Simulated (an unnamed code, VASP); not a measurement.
**WS2 in VASP and in the unnamed code**

```
CELL_PARAMETERS angstrom
6.36000 0.00000 0.00000
-3.18000 5.50792 0.00000
0.00000 0.00000 14.15000
ATOMIC_POSITIONS crystal
W 0.00000 0.00000 0.18198
W 0.00000 0.50000 0.18198
W 0.50000 0.00000 0.18198
W 0.50000 0.50000 0.18198
S 0.33333 0.16667 0.29329
S 0.33333 0.16667 0.07067
S 0.33333 0.66667 0.29329
S 0.33333 0.66667 0.07067
S 0.83333 0.16667 0.29329
S 0.83333 0.16667 0.07067
S 0.83333 0.66667 0.29329
S 0.83333 0.66667 0.07067
```

Alike in both runs: task relaxation of the atoms; functional PBE; k mesh 2 × 2 × 1; occupations fermi-dirac, width 0.05 eV; no spin polarisation.

|  | VASP | unnamed code |
| --- | --- | --- |
| version | VASP 6.6.1 | unnamed code |
| potentials or method | VASP PAW PBE potentials, release 64 (W_sv, S) | scalar-relativistic, plane waves, PAW |
| plane-wave cutoff (eV) | 520 | 420 |
| valence electrons in the cell | 104 | 104 |

|  | VASP | unnamed code | unnamed code less VASP |
| --- | --- | --- | --- |
| gap on the k mesh at the Fermi level, each at its own relaxed structure (eV) | 2.37 | 2.37 | -0.007 |

The unnamed code warned: «xc_potential_rough_in_thin_density».

Caveats: the k mesh is coarse (spacing up to 0.57 Å⁻¹), so the values aren't converged; spin-orbit coupling is left out, which moves the levels of the heavy elements; without dispersion, layers of such crystals drift apart on relaxing, which shifts levels and gaps.

How long it took:

|  | VASP | unnamed code |
| --- | --- | --- |
| wall time | not given | 3.5 s |
| run on | 1 core | 1 thread |
| processor | Intel Xeon Platinum 8175M (Skylake/Cascade Lake) | AMD EPYC 9R45 (Zen 5) |
| launch command | `mpirun -np 1 vasp_std > vasp.out` | `dft run input.yaml --threads 1 --pin off --max-ram 3072MiB --backend cpu --events-out ev --progress --plain --runs-dir out` |

Each time is that of a single run on a shared host, so it is rough. The unnamed code's time covers its whole relaxation, of 2 steps. The unnamed code was a development build. These times show the scale of the cost.
